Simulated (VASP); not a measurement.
Runs of VASP 6.6.1 on SiC. It takes space group Fm-3m (No. 225, cubic). The conventional cell has a = 3.828 Å, b = 3.828 Å, c = 3.828 Å, α = 90.00°, β = 90.00°, γ = 90.00°. C (site symmetry m-3m) is surrounded by 6 Si at 1.91 Å. Si (site symmetry m-3m) is surrounded by 6 C at 1.91 Å. The cell was built by a generator and needn't be a form met in nature.

| cell | k mesh | gap on the mesh (eV) | pressure (GPa) |
| --- | --- | --- | --- |
| Fm-3m, 7.01 Å³/atom | 20 × 20 × 20 | 0.25 | 62.8 |
| Fm-3m, 9.1 Å³/atom | 18 × 18 × 18 | none | -17.4 |
| Fm-3m, 8.19 Å³/atom | 18 × 18 × 18 | none | (a) |
| Fm-3m, 8.01 Å³/atom | 20 × 20 × 20 | none | 11.1 |

Alike in all rows: task single point; level PBE; potentials or basis VASP PAW PBE potentials, release 64 (C, Si); no spin polarisation; cutoff (eV) 520; smearing gaussian 0.05 eV.

Task: Fill in the values left out.

Result: (a) 4.9.

Caveats: the pressure on the cell as given is tens of GPa (some runs); so large a pressure means that the cell lies far from this level's equilibrium, or that cutoff or potentials fall short (some runs).

A k mesh can miss the band edges.

A gap of «none» marks a metal or a gap under the smearing width.

Timing: 4 timed runs behind this (PBE single point; inputs of 2 atoms) took 14 to 18 s of wall time each, on one MPI rank of Intel Xeon 6975P-C (Granite Rapids). Launch command: `mpirun -np 1 vasp_std > vasp.out`. The hosts were shared with other jobs.
